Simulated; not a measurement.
Compounds of Zr: energies of formation from the elements

All-electron LAPW under PBE, scalar-relativistic, energies extrapolated to zero smearing, at cells relaxed on PAW files: ZrPt (Cmcm), a = 3.45 Å, b = 10.41 Å, c = 4.31 Å, α = 90.00°, β = 90.00°, γ = 90.00°; Zr₂Au (I4/mmm), a = 3.31 Å, b = 3.31 Å, c = 11.69 Å, α = 90.00°, β = 90.00°, γ = 90.00°; ZrRu (Pm-3m), a = 3.27 Å, b = 3.27 Å, c = 3.27 Å, α = 90.00°, β = 90.00°, γ = 90.00°; ZrAl (Cmcm), a = 3.37 Å, b = 10.93 Å, c = 4.28 Å, α = 90.00°, β = 90.00°, γ = 90.00°; ZrAu₂ (I4/mmm), a = 3.60 Å, b = 3.60 Å, c = 8.85 Å, α = 90.00°, β = 90.00°, γ = 90.00°.

The elements are taken as Al fcc, Au fcc, Pt fcc, Ru hcp, Zr hcp, by the same method, without zero-point or thermal terms. The structures needn't be the ground states, and some are hypothetical. Spin–orbit coupling is left out, and cells without a listed moment are non-magnetic or ran without spin. k spacings are 0.16 to 0.3 Å⁻¹, smearing 0.02 to 0.05 eV.

```tsv
compound	ΔE LAPW (eV/atom)	PAW − LAPW (meV/atom)	V (Å³/atom)
ZrPt (Cmcm)	?	0.0	19.37
Zr₂Au (I4/mmm)	-0.433	0.4	21.32
ZrRu (Pm-3m)	?	-0.1	17.48
ZrAl (Cmcm)	-0.469	0.9	19.74
ZrAu₂ (I4/mmm)	-0.609	0.7	19.07
```

**Question.** Give the missing entry: row "ZrRu (Pm-3m)", column "ΔE LAPW (eV/atom)".

**Answer.** -0.653.

**Question.** What belongs in the row "ZrPt (Cmcm)", column "ΔE LAPW (eV/atom)"?

**Answer.** -1.102.

Run times: 13 timed runs behind this (inputs of 2 to 4 atoms) took 3.3 s to 5.9 min of wall time each (median 50 s), on one thread of various Arm Neoverse and Intel Xeon processors. Launch command of the longest: `dft run input.yaml --threads 1 --pin off --max-ram 3072MiB --backend cpu --events-out ev --progress --plain --runs-dir out`. The hosts were shared, and the program was a development build.
